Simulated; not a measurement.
Level of theory: DFT PBE, scalar-relativistic, plane waves, PAW. All cells share a 420 eV cutoff and Γ-centred k meshes spaced at most about 0.3 Å⁻¹ (about 0.25 or finer for metals, 2π included). Spin is collinear in cells that carry moments; the others ran without spin or lost their moments.

Each guess is relaxed in cell and atoms at zero pressure, on a coarse mesh first where it starts far from rest and then on a converged one. The steps can't lower the symmetry of the start, but it can rise. Energies are static (0 K, no zero-point motion).

Two unrelaxed guesses for ScIn₂N₃:

A.

```xyz
6
Lattice="3.1628 0.0000 0.0000 0.0000 3.1628 0.0000 0.0000 0.0000 9.5758" Properties=species:S:1:pos:R:3 pbc="T T T"
Sc    1.5814    1.5814    0.0000
In    1.5814    1.5814    3.1104
In    1.5814    1.5814    6.4654
N     0.0000    0.0000    8.0348
N     0.0000    0.0000    1.5410
N     0.0000    0.0000    4.7879
```

B.

```xyz
6
Lattice="5.5118 0.0000 0.0000 -2.7559 4.7733 0.0000 0.0000 0.0000 3.7326" Properties=species:S:1:pos:R:3 pbc="T T T"
Sc    0.0000    0.0000    1.8663
In    0.0000    3.1822    0.0000
In    2.7559    1.5911    0.0000
N     2.7559    0.0000    0.0000
N    -1.3779    2.3867    0.0000
N     1.3780    2.3867    0.0000
```

Problem. Which guess leads to the lower structure, and by how much?

Solution. A ends lower, by 1.00 eV/atom. A: P4/mmm at 16.0 Å³/atom → P4/mmm at 12.4 Å³/atom; B: P6/mmm at 16.4 Å³/atom → P6/mmm at 22.4 Å³/atom. Counting N atoms around In and Sc (those within 1.25 times the shortest such distance or 1.15 times the sum of covalent radii; the shortest distance is added where it is long for a bond), the end of A has Sc 8, In 8 from 2.5 Å and the end of B has Sc 12 from 3.8 Å, In 3. End of A. Conventional cell: a = 2.921 Å, c = 8.715 Å. Sc has 8 N at 2.44 Å, 2 In at 2.89 Å and 4 Sc at 2.92 Å; In is surrounded by 8 N at 2.53–2.61 Å, 1 Sc at 2.89 Å and 5 In at 2.92–2.94 Å; N on a site of symmetry 4mm has 4 Sc at 2.44 Å, 1 N at 2.60 Å, 4 In at 2.61 Å and 5 N at 2.92–3.06 Å; 1 more site not described. End of B. Conventional cell: a = 6.916 Å, c = 3.239 Å. Around Sc lie 2 Sc at 3.24 Å; around In lie 3 N at 2.00 Å; N has 2 In at 2.00 Å.

Ends held by symmetry can be saddle points. Neither end is the lowest form computed: that has space group P-4m2 (No. 115) and lies 0.53 eV/atom below the better end. Even the lowest of the cells shown lies +0.54 eV/atom against the elements. The magnetic state reached may not be the lowest. Some candidate types were left out of the draw beforehand, so a known form may be missing.
